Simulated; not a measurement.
Equation of state of ruthenium, dhcp

The calculation used DFT, PBEsol, plane waves (420 eV) with PAW, scalar-relativistic. The PAW files were generated under PBE, with cores re-solved for the functional.

The cell is scaled uniformly from the relaxed one, with fractional coordinates and shape fixed. Energies are extrapolated to zero smearing, pressures are those at the given smearing. Magnetic state: spin not included.

```tsv
V (Å³/atom)	E − E₀ (meV/atom)	P (GPa)
11.776	257.5	58.88
12.311	103.9	34.53
12.846	23.1	15.20
13.382	0.0	-0.14
13.917	22.6	-12.30
14.452	81.5	-21.90
14.987	168.9	-29.45
```

(1) Fit a third-order Birch-Murnaghan equation.

Results:

(1) V₀ = 13.36 Å³/atom, B₀ = 342 GPa, B₀′ = 4.8.

Timing: 7 timed runs behind this (PBEsol equation of state; inputs of 4 atoms) needed 3.8 to 4.3 s of wall time each (median 3.9 s), on 2 threads of Arm Neoverse V1. The hosts were shared with other jobs. The program was a development build.
